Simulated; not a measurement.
Method: DFT PBE, scalar-relativistic, plane waves, PAW. All cells share a 420 eV cutoff and Γ-centred k meshes spaced about 0.3 Å⁻¹ or finer (0.25 for metals, 2π included). Collinear spin where magnetic atoms keep a moment.

These are static total energies at zero pressure.

Compare these two cells of FeRe₂Ge₂P, each relaxed at this level.

A. (ferromagnetic moments up to 1.3 μB) Space group P-4m2 (No. 115), tetragonal, a = 3.290 Å, c = 7.837 Å. Around Fe lie 4 P at 2.33 Å and 4 Re at 2.58 Å; Re is surrounded by 2 Fe at 2.58 Å, 2 P at 2.58 Å, 5 Ge at 2.59–2.72 Å and 4 Re at 3.29 Å; around Ge lie 5 Re at 2.59–2.72 Å and 4 Ge at 2.81 Å; P has 4 Fe at 2.33 Å and 4 Re at 2.58 Å.

B. (ferromagnetic moments up to 2.8 μB) Space group P4mm (No. 99), tetragonal, a = 4.191 Å, c = 5.463 Å. Fe is surrounded by 1 P at 2.43 Å, 4 Re at 2.71 Å, 4 Ge at 2.97 Å and 1 P at 3.03 Å; Re has 2 P at 2.48 Å, 4 Ge at 2.57–2.61 Å, 2 Fe at 2.71 Å and 4 Re at 2.96 Å; Ge on its first site has 1 Ge at 2.42 Å, 4 Re at 2.61 Å, 4 Fe at 2.97 Å and 1 Ge at 3.05 Å; Ge on its second site is surrounded by 1 Ge at 2.42 Å, 4 Re at 2.57 Å, 4 P at 2.97 Å and 1 Ge at 3.05 Å; around P lie 1 Fe at 2.43 Å, 4 Re at 2.48 Å, 4 Ge at 2.97 Å and 1 Fe at 3.03 Å.

Problem. Which form is favoured at zero pressure, and by what margin per atom?

Solution. A is lower, by 134 meV/atom. A has space group P-4m2 (No. 115), 14.1 Å³/atom and no gap on its mesh; B has space group P4mm (No. 99), 16.0 Å³/atom and no gap. Counting Ge or P atoms around Fe and Re (for each partner element, those within 1.25 times its shortest distance or 1.15 times the sum of covalent radii, where it is the nearest in units of that sum or under 1.3; a plus sign parts groups by distance over the sum of covalent radii), A has Fe 4, Re 7 and B has Fe 1+5, Re 6. B holds Ge–Ge pairs (shortest 2.42 Å); in A the shortest Ge–Ge distance is 2.81 Å, near bonding range too. The denser one is the lower, and pressure would at first widen the difference. Both come from trial cells of a structure search.

Spin–orbit coupling, which can matter for Re, is left out. The magnetic state reached may not be the lowest. Cells relaxed within their symmetry can be saddle points. Some types were kept out of the candidates beforehand, so the set may lack a known form.

Timing: of two of the runs behind this (PBE cell relaxation; inputs of 6 atoms), the shorter took 17 min of wall time and the longer 18 min, on one thread of Intel Xeon at 2.5 GHz (Skylake/Cascade Lake). Launch command: `dft run input.yaml --threads 1 --pin off --max-ram 2560MiB --backend cpu --events-out ev --progress --plain --runs-dir out`. The hosts were shared with other jobs. The program was a development build.
